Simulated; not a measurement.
Zincblende SrTe, relaxed with r2SCAN. Space group F-43m (No. 216), cubic; a = 7.450 Å in the conventional setting, 51.68 Å³ an atom. Around Sr lie 4 Te at 3.23 Å; around Te lie 4 Sr at 3.23 Å.

The axes x, y and z are those of this cell:
```yaml
crystal:
  lattice:
    - [0.00000, 3.72483, 3.72483]
    - [3.72483, 0.00000, 3.72483]
    - [3.72483, 3.72483, 0.00000]
  atoms:
    - { symbol: Sr, position: [0.00000, 0.00000, 0.00000] }
    - { symbol: Te, position: [0.25000, 0.25000, 0.25000] }
```

Unstrained: PBE gives an indirect gap of 2.766 eV, from X to Γ; the least direct gap is 2.909 eV at Γ. With r2SCAN the valence top lies at U and the conduction bottom at Γ, 3.226 eV higher; the smallest vertical gap, at Γ, is 3.355 eV. With HSE06 the valence top lies at U and the conduction bottom at Γ, 3.558 eV higher; the smallest vertical gap, at Γ, is 3.678 eV. Meshes: PBE 6×6×6, r2SCAN 6×6×6, HSE06 4×4×4. Strains are changes of length per length. After each strain the atoms were relaxed again with r2SCAN within the symmetry that the strain leaves, so tilts or polar shifts that break it weren't tested; points keep the names that they have in the unstrained zone. These are computed values for a spin-unpolarised cell that may be hypothetical; none is a measurement.

Problem. One strain changed the r2SCAN stress by xx +1.40, yy +1.40, zz +1.40 GPa (compression positive) and the gap by +0.117 eV (PBE), +0.127 eV (r2SCAN), +0.135 eV (HSE06). Which kind of strain was it, and roughly how large?

Solution. Isotropic -1.81 % on every length. The pattern of the stress gives the kind; the size needs the stiffness, so it is an estimate.

Problem. Estimate what uniaxial +1.48 % along [111], other directions held does to the gap.

Solution. PBE: the gap goes from 2.766 to 2.715 eV (-0.051 eV). r2SCAN: the gap goes from 3.226 to 3.173 eV (-0.053 eV). HSE06: the gap goes from 3.558 to 3.503 eV (-0.055 eV). The r2SCAN energy rises by 1.1 meV an atom.

Problem. Apply uniaxial +0.82 % along x, other directions held. How far does the gap move, against the unstrained cell?

Solution. PBE: the gap goes from 2.766 to 2.736 eV (-0.030 eV).

No spin-orbit coupling is included; it can move band edges with weight on the heavy atoms by tenths of an eV.

The meshes of the hybrids are coarse, so their gaps aren't converged to the digits shown.

Cost: 13 timed runs behind this (inputs of 2 atoms) took 1.3 to 84 s of wall time each (median 8.6 s), on 2 to 4 threads of Arm Neoverse N1 (where recorded). Among them: PBE single point (3 runs), 1.3 to 2.2 s each on 4 threads; r2SCAN single point (3 runs), 2.8 to 8.7 s each on 2 to 4 threads; PBE band structure, 7.9 s on 2 threads; PBE relaxation, 8.6 s on 2 threads; r2SCAN relaxation, 20 s on 2 threads; HSE06 single point (3 runs), 20 to 84 s each on 2 to 4 threads. Launch command of the longest: `dft run input.yaml --threads 2 --pin off --max-ram 2211MiB --backend cpu --events-out ev --progress --plain --runs-dir out`. Each time covers all that its run computed. Some hosts were shared with other jobs. The program was a development build.
